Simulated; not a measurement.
The calculation used an electronic-structure code, DFT PBE, scalar-relativistic, plane waves, PAW. Settings: cutoff 420 eV, Γ-centred meshes spaced at most about 0.3 Å⁻¹ (2π included), Gaussian smearing. No spin polarisation.

These are static total energies at zero pressure.

Two relaxed structures of Sc2GeTe4:

A.

```cif
data_structure
_symmetry_space_group_name_H-M 'Imma'
_symmetry_Int_Tables_number 74
_cell_length_a 8.3923
_cell_length_b 8.4684
_cell_length_c 11.7531
_cell_angle_alpha 90.000
_cell_angle_beta 90.000
_cell_angle_gamma 90.000
_cell_volume 835.29
loop_
_atom_site_label
_atom_site_type_symbol
_atom_site_symmetry_multiplicity
_atom_site_Wyckoff_symbol
_atom_site_fract_x
_atom_site_fract_y
_atom_site_fract_z
_atom_site_occupancy
Sc1 Sc 4 c 0.25000 0.25000 0.25000 1
Sc2 Sc 4 a 0.00000 0.50000 0.00000 1
Ge1 Ge 4 b 0.00000 0.00000 0.50000 1
Te1 Te 8 h 0.50000 0.00581 0.25279 1
Te2 Te 8 i 0.25265 0.75000 0.49767 1
```

B.

```cif
data_structure
_symmetry_space_group_name_H-M 'P2/m'
_symmetry_Int_Tables_number 10
_cell_length_a 7.1399
_cell_length_b 4.1512
_cell_length_c 7.4004
_cell_angle_alpha 90.000
_cell_angle_beta 107.785
_cell_angle_gamma 90.000
_cell_volume 208.86
loop_
_atom_site_label
_atom_site_type_symbol
_atom_site_symmetry_multiplicity
_atom_site_Wyckoff_symbol
_atom_site_fract_x
_atom_site_fract_y
_atom_site_fract_z
_atom_site_occupancy
Sc1 Sc 1 a 0.00000 0.00000 0.00000 1
Sc2 Sc 1 e 0.50000 0.50000 0.00000 1
Ge1 Ge 1 g 0.50000 0.00000 0.50000 1
Te1 Te 2 n 0.75553 0.50000 0.75051 1
Te2 Te 2 m 0.25343 0.00000 0.76010 1
```

Problem. Which is lower in energy, and by how much?

Solution. B is lower, by 4 meV/atom. A has space group Imma (No. 74), 29.8 Å³/atom and a gap of 0.41 eV on its mesh; B has space group P2/m (No. 10), 29.8 Å³/atom and a gap of 0.42 eV. In A, Sc on its first site is surrounded by 6 Te at 2.95–2.97 Å; around Ge lie 6 Te at 2.97–3.00 Å; Te on its first site has 3 Sc at 2.91–2.95 Å and 1 Ge at 2.97 Å; 2 more sites not described. In B, Sc on its first site is surrounded by 6 Te at 2.90–2.97 Å; Ge is surrounded by 6 Te at 2.98–3.00 Å; Te on its first site has 3 Sc at 2.97 Å and 2 Ge at 3.00 Å; 2 more sites not described. Both come from invented guesses. The lowest form computed isn't among them: it has space group C2/m (No. 12), 30.3 Å³/atom and lies 15 meV/atom below the best shown.

These runs have no spin–orbit coupling, which can matter for Te. Kohn–Sham gaps at this level usually fall short of measured ones. The missing spin–orbit coupling can work the other way here. Cells relaxed within their symmetry can be saddle points. Some types were kept out of the candidates beforehand, so the set may lack a known form.
